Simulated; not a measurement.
A trial cell of Ga2SnSe, before relaxation:

Space group I-42d (No. 122). a = 5.620 Å, b = 5.620 Å, c = 11.240 Å, α = 90.00°, β = 90.00°, γ = 90.00°
| atom | site | symmetry | x | y | z |
| --- | --- | --- | --- | --- | --- |
| Ga | 8d | .2. | 0.7500 | 0.7700 | 0.3750 |
| Sn | 4a | -4.. | 0.0000 | 0.0000 | 0.0000 |
| Se | 4b | -4.. | 0.5000 | 0.5000 | 0.0000 |

Computed with an electronic-structure code, DFT PBE, scalar-relativistic, plane waves, PAW. Cutoff 420 eV, Gaussian smearing, Γ-centred meshes. Cell and atoms relax first on a coarse mesh, the cell is then made exact in the group found at 0.06 to 0.08 Å, and last on a converged mesh; the steps can't lower the symmetry of their start. No spin polarisation.

A guess keeps its type if space group and coordination stay and the shape of the cell changes little (axis ratios within about 15 %, angles within 6°); the volume may change.

Task: Will the relaxed cell still be of the starting type?

Result: It keeps its type. The symmetry stays I-42d (No. 122). The volume per atom grows by 27.1 %, from 22.2 to 28.2 Å³. The shortest distance goes from 2.37 Å (Ga–Se) to 2.62 Å (Ga–Se). The ratio c/a of the conventional cell changes by a factor of 1.01. Counting neighbours within 15 % of an atom's shortest distance, the start has Ga 4, Se 4, Sn 4 and the end Ga 4, Se 4, Sn 4.

The zero of energy is the elements' standard structures at the same level; no fitted shifts are applied. The references include grey tin.

Task: At what energy does it end?

Result: −0.226 eV/atom. It lies below the elements, which doesn't yet make it stable against other compounds or structures.

The last run used an 8×8×8 mesh for its 8-atom cell and Gaussian smearing of 0.01 eV. The reference form of Se is held partly by dispersion forces, which this level lacks. A later test with randomly moved atoms came back to the same energy, though modes that don't fit the test's cell weren't probed.

Timing: of two of the runs behind this (PBE cell relaxation; inputs of 8 atoms), the shorter needed 61 s of wall time and the longer 4.9 min, on one thread of Intel Xeon at 2.7 GHz. Launch command: `dft run input.yaml --threads 1 --pin off --max-ram 2560MiB --backend cpu --events-out ev --progress --plain --runs-dir out`. The hosts were shared, and the program was a development build.
